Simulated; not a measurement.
Input

```yaml
crystal:
  lattice:
    - [-1.6281323405, 1.6281323405, 1.6281323405]
    - [1.6281323405, -1.6281323405, 1.6281323405]
    - [1.6281323405, 1.6281323405, -1.6281323405]
  atoms:
    - { symbol: Ti, position: [0.0, 0.0, 0.0] }
hamiltonian:
  xc: r2scan
  pseudopotentials:
    kind: paw
    paw:
      Ti: "pseudopotentials/Ti.paw"
basis:
  ecutwfc: 500
  fft_grid_basis: typed
kpoints:
  mp_grid: { grid: [22, 22, 22], shift: [0, 0, 0] }
magnetization:
  spin_polarized: false
scf:
  occupations: { method: fermi_dirac, width: 0.1 }
output:
  write_density: true
  write_potential: true
  elf: true
  volumetric_format: npy
```

and its output:

```
Engine: dft, x86_64-unknown-linux-gnu
Pseudopotentials: kind: paw
Pseudopotential: Ti, paw, valence charge 12, recommended cutoff 500 eV (meta_gga) 
Functional definition: r2SCAN
  parameter k0 = 0.174
  parameter k1 = 0.065
  parameter a1 = 4.9479
  exchange = r2scan_x(k0 = k0, k1 = k1, a1 = a1)
  correlation = r2scan_c
Crystal: 1 atoms, lattice volume = 17.264 Å³
Basis set: ecut = 500 eV, 429 PW (Γ), exchange–correlation on 96×96×96 points (64 copies of the dense FFT grid, shifted against one another)
Bands: 10, of which v1, the nominal top of the filled ones, is band 6 counted from 1 (5 counted from 0)
Symmetry: 48 space group operations
Space group: Im-3m (ITA 229), of the structure as read, at distance tolerance 2.6e-5 Å
k-points: 328 of 10648
Non-local potential: Ti, projectors of the file, l = 0: 3, l = 1: 2, l = 2: 3, l = 3: 1
PAW form: soft (Blöchl's): semilocal exchange-correlation on the pseudo side does not see the compensation charge
PAW frozen core: Ti, regenerated for the run's functional (the file was generated under x = pbe(κ = 0.804, μ = 0.2195149727645171), c = pbe(β = 0.06672455060314922))
PAW one-centre angular grid: Ti, 590 points (default); XC on 160 Gauss nodes
Initial density: superposition of atomic densities (neutral atoms: chi_scale 0, normalization atom), corrected by the library's trained network
Initial wavefunctions: pseudopotential atomic-orbital guess
Functional: x = r2scan, c = r2scan; τ floored in thin density (d = 2e-4 eV/Å³)
SCF iter   1: F=—  HF=-2504.248412 eV  |F-HF|=—  |Δ(HF+E_count)|=         —  Δρ=1.44e-2  dr2=3.07e-2  dr2_τ=6.84e-3  ethr=1.77e-3  ⟨swp⟩=4.6  Hψ=17990  notcnv=0
SCF iter   2: F=—  HF=-2504.269895 eV  |F-HF|=—  |Δ(HF+E_count)|=   2.15e-2  Δρ=4.70e-3  dr2=2.55e-3  dr2_τ=6.98e-4  ethr=2.56e-4  ⟨swp⟩=2.6  Hψ=8693  notcnv=0
SCF iter   3: F=—  HF=-2504.269508 eV  |F-HF|=—  |Δ(HF+E_count)|=   3.87e-4  Δρ=1.94e-3  dr2=2.19e-4  dr2_τ=6.11e-5  ethr=2.12e-5  ⟨swp⟩=2.9  Hψ=6309  notcnv=0
SCF iter   4: F=—  HF=-2504.269921 eV  |F-HF|=—  |Δ(HF+E_count)|=   4.13e-4  Δρ=3.08e-4  dr2=9.24e-6  dr2_τ=8.27e-7  ethr=1.82e-6  ⟨swp⟩=2.0  Hψ=5029  notcnv=0
SCF iter   5: F=—  HF=-2504.269935 eV  |F-HF|=—  |Δ(HF+E_count)|=   1.39e-5  Δρ=6.18e-5  dr2=3.38e-7  dr2_τ=1.15e-8  ethr=7.70e-8  ⟨swp⟩=2.6  Hψ=5192  notcnv=0
SCF iter   6: F=-2504.269936 eV  HF=-2504.269936 eV  |F-HF|=1.42e-9  |Δ(HF+E_count)|=   6.04e-7  Δρ=4.25e-6  dr2=1.48e-9  dr2_τ=1.25e-10  ethr=8.33e-10  ⟨swp⟩=3.8  Hψ=12076  notcnv=0
SCF 1 converged in 6 iterations: F = -2504.269936 eV  dr2 = 1.48e-9
SCF converged after 6 iterations
Free energy (F): -2504.269936 eV
Harris-Foulkes:  -2504.269936 eV  (|F-HF|=1.42e-9)
Internal energy: -2504.196810 eV  (E = F + TS)
E sigma→0 (E₀):  -2504.233373 eV
Entropy (-TS):   -0.073126 eV (-73.126 meV/atom)
Fermi energy:    13.228540 eV
--- Per-component energies (eV) ---
  E_band       = -168.920782
  E_kinetic    = 272.704108
  E_local      = -806.389824  (includes V_loc(G=0)·N_el)
  E_nonlocal   = 7.591156
  E_hartree    = 330.517737
  E_xc         = -92.785228
  E_vxc        = -132.654485  (∫ρ·V_xc dr)
  E_paw        = -1056.872040  (= ΣΔE_a)
  E_vpaw       = -180.352879  (= ΣTr[D̂ρ^β])
  E_aug_tail   = 0.000092  (compensation charges beyond the density's cutoff)
  E_vtau       = 9.146395  (kinetic-family band-sum trace: ∫τ·v_τ [+ j·A + Jᵃ·Aᵃ] dr)
  E_ewald      = -1158.709355
  E_core_change = -0.253457  (= ΣΔE_core)
  E_smearing   = -0.073126  (= −TS)
  E_closure    = 0.000000  (closes the sum)
  Σ components = -2504.269936   (vs F -2504.269936, Δ=0.00e0)
--- Band table (eV; the first three rows and the last of 328) ---
  k-point 0: bands = ["-45.6895", "-20.4755", "-20.4755", "-20.4755", "6.8482", "14.3716", "14.3716", "14.3716", "16.1654", "16.1654"]
  k-point 1: bands = ["-45.6867", "-20.4904", "-20.4800", "-20.4756", "6.9230", "14.3364", "14.3615", "14.4247", "16.1231", "16.1673"]
  k-point 2: bands = ["-45.6785", "-20.5340", "-20.4931", "-20.4759", "7.1437", "14.2353", "14.3217", "14.5822", "16.0171", "16.1738"]
  k-point 327: bands = ["-45.4533", "-20.9546", "-20.9546", "-20.9546", "10.9438", "10.9438", "17.3731", "17.3731", "17.3731", "22.0538"]
```

Launched by

```sh
dft run input.yaml --threads 1 --pin off --max-ram 3584MiB --backend cpu --events-out ev --progress --plain --runs-dir out
```

On 1 thread of Intel(R) Xeon(R) Platinum 8259CL CPU @ 2.50GHz (Skylake/Cascade Lake) (shared host) this took about 13 s of wall time and 13 s of CPU time.
